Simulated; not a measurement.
Charge transition levels of an O vacancy in cubic perovskite SrZrO3

Supercell of 39 atoms (a = 8.260 Å, b = 8.260 Å, c = 8.260 Å, α = 90.00°, β = 90.00°, γ = 90.00°), the single k point (¼, ¼, ¼) without its symmetry partners, the program with PAW and plane waves, without spin–orbit coupling. Each charge state was relaxed with PBEsol; other functionals are single points on PBEsol atoms; where several starts ran, each row takes the lowest. The valence top and gap of the host come from its small cell on a dense mesh, with the band extrema sought between the mesh points, lined up by the mean potential. Energies hold the monopole and alignment terms (assumed dielectric constant 30) and put the Fermi level at the host's valence top.

PBEsol (host gap 3.31 eV):

| charge | energy less that of q = +2 (eV) | moment (μB) | nearest atoms to the placed atom or the middle of the vacant sites (Å) |
| --- | --- | --- | --- |
| +2 | 0.000 | 0 (no spin) | Zr 2.23, Zr 2.25, O 2.57, O 2.58, O 2.59, O 2.60 |
| +1 | 2.437 | 1.0 | Zr 2.16, Zr 2.18, O 2.63, O 2.64, O 2.65, O 2.67 |
| 0 | 5.410 | 0 (no spin) | Zr 2.10, Zr 2.11, O 2.70, O 2.71, O 2.72, O 2.75 |
| −1* | 9.117 | 1.0 | Zr 2.07, Zr 2.08, O 2.73, O 2.76, O 2.76, O 2.76 |

(1) Where do the PBEsol transition levels lie? A level (q/q′) is [E(q′) − E(q)]/(q − q′).

HSE06 (host gap 4.90 eV):

| charge | energy less that of q = +2 (eV) | moment (μB) | nearest atoms to the placed atom or the middle of the vacant sites (Å) |
| --- | --- | --- | --- |
| +2 | 0.000 | 0 (no spin) | Zr 2.23, Zr 2.25, O 2.57, O 2.58, O 2.59, O 2.60 |
| +1 | 3.329 | 1.0 | Zr 2.16, Zr 2.18, O 2.63, O 2.64, O 2.65, O 2.67 |
| 0 | 7.335 | 0 (no spin) | Zr 2.10, Zr 2.11, O 2.70, O 2.71, O 2.72, O 2.75 |

(2) Where do the HSE06 transition levels lie? A level (q/q′) is [E(q′) − E(q)]/(q − q′).

(3) By HSE06 the formation energies against the elements at the valence top are -2.37 eV (q = +2), 0.96 eV (q = +1), 4.97 eV (q = 0). Which of these states is stable with the Fermi level 3.68 eV above the valence top?

* the charge sits partly or wholly in a band of the host, so this cell can't place a level with this state, and a match or miss with it says little.

A level within a few tenths of an eV of an edge may be shallow, or near the edge only because that functional's gap is too small. A cell of this size at one k point can't place a shallow carrier.

Semilocal functionals tend to spread a hole or an electron that a hybrid traps, and a hybrid on PBEsol atoms lacks the distortion that traps it.

The alignment term reaches 0.97 eV here, and the levels are uncertain by a good part of that.

The ideal cubic host may itself distort around the defect, which enters these energies.

By PBEsol the host's top filled band at this k point lies 0.17 eV below the valence top and its lowest empty band 0.68 eV above the conduction edge. A charge in those bands shifts the levels by as much, and the point-charge term doesn't apply to it.

A level outside the gap means that one of its two charge states isn't stable for a Fermi level in the gap, in this cell.

Answers

(1) Among the charges computed, from the valence top: (+2/+1) at 2.44 eV; (+1/0) at 2.97 eV; (0/−1) at 3.71 eV (with a starred state), above the gap.

(2) Among the charges computed, from the valence top: (+2/+1) at 3.33 eV; (+1/0) at 4.01 eV.

(3) E(q) + q·E_F gives 4.99 eV (q = +2), 4.64 eV (q = +1), 4.97 eV (q = 0), so q = +1.

The oxygen vacancy acts as a deep donor in both functionals, with its two donor levels in the upper part of the gap. Removing oxygen leaves electrons in a state probably built from Zr 4d orbitals pointing into the empty site. As this state fills, the Zr neighbours move inward, from 2.23 and 2.25 Å at q = +2 to 2.10 and 2.11 Å at q = 0, while the nearby O ions move away, as expected when the site loses its positive charge. This relaxation favours pairing the electrons, but their mutual repulsion outweighs it, so q = +1 keeps a stability window between the two levels. The hybrid places both levels higher above the valence top, probably in large part because it lowers the O 2p band edge.

The formation energy of -2.37 eV for q = +2 at the valence top suggests that vacancies would compensate holes even under oxygen-rich conditions, in line with the behaviour of acceptor-doped zirconates. Whether the neutral vacancy might prefer a triplet remains untested.

Wall times: PBEsol single point (6 runs), 0.3 to 4 s each on 2 to 8 threads, plus one NVIDIA GB200 or GB300 GPU for 3 of the runs; PBEsol relaxation (4 runs, 39 atoms), 4.9 to 8.5 s each on one NVIDIA GB200 GPU, with 8 threads; HSE06 single point (9 runs), 3.9 to 65 s each on 2 to 8 threads, plus one NVIDIA GB200 or GB300 GPU for 6 of the runs. They ran on 2 to 8 threads of Arm Neoverse V2 (where recorded), plus one NVIDIA GB200 or GB300 GPU for 13 of the runs. Launch command of the longest: `dft run in.yaml --threads 8 --pin off --max-ram 118750MiB --runs-dir r --events-out ev --progress --plain --backend cuda --devices 0, --max-vram 170GiB`. The times give a sense of scale, and aren't a controlled comparison. Some machines were shared, so the times are rough. The program was a development build.
